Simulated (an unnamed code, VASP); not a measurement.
# One calculation of MgZn7O8, two programs

```
Mg Zn O
1.0
     3.25375    0.00000    5.19187
     3.25375    0.00000   -5.19187
    -3.25375    5.63566    0.00000
Mg Zn O
1 7 8
Direct
  0.16667 0.16667 0.33333
  0.16667 0.16667 0.83333
  0.66667 0.66667 0.33333
  0.66667 0.66667 0.83333
  0.08333 0.58333 0.16667
  0.58333 0.08333 0.16667
  0.08333 0.58333 0.66667
  0.58333 0.08333 0.66667
  0.35767 0.97567 0.33333
  0.85767 0.47567 0.33333
  0.35767 0.97567 0.83333
  0.85767 0.47567 0.83333
  0.27433 0.39233 0.16667
  0.27433 0.39233 0.66667
  0.77433 0.89233 0.16667
  0.77433 0.89233 0.66667
```

The cell comes from a database or a generator and needn't be the stable form of this composition.

Alike in both runs: task single point; functional PBE; k mesh 4 × 4 × 4; occupations gaussian, width 0.1 eV; no spin polarisation.

|  | VASP | unnamed code |
| --- | --- | --- |
| version | VASP 6.6.1 | unnamed code |
| potentials or method | VASP PAW PBE potentials, release 64 (Mg, Zn, O) | scalar-relativistic, plane waves, PAW |
| plane-wave cutoff (eV) | 520 | 420 |
| valence electrons in the cell | 134 | 142 |

```csv
,VASP,unnamed code,unnamed code less VASP
gap on the k mesh at the Fermi level (eV),1.07,1.09,+0.015
least direct gap on the mesh (eV),1.07,1.09,+0.015
pressure (GPa),5.4,4.6,-0.83
largest component of the traceless stress (GPa),0.60,0.60,-0.003
rms of the force components (eV/Å),0.095,0.077,-0.0177
```

Atom by atom the forces differ by 0.021 eV/Å (rms over components). The two sets of potentials don't hold the same shells in valence.

Cost of the runs:

- unnamed code: 3.7 s of wall time on 8 threads of an Intel Xeon Platinum 8375C (Ice Lake), started by `dft run input.yaml --threads 8 --pin off --max-ram 22528MiB --backend cpu --events-out ev --progress --plain --runs-dir out`.

Each run was timed once on a shared host, so it is rough. A run may also have computed things that aren't shown. The unnamed code was a development build. These times show the scale of the cost.
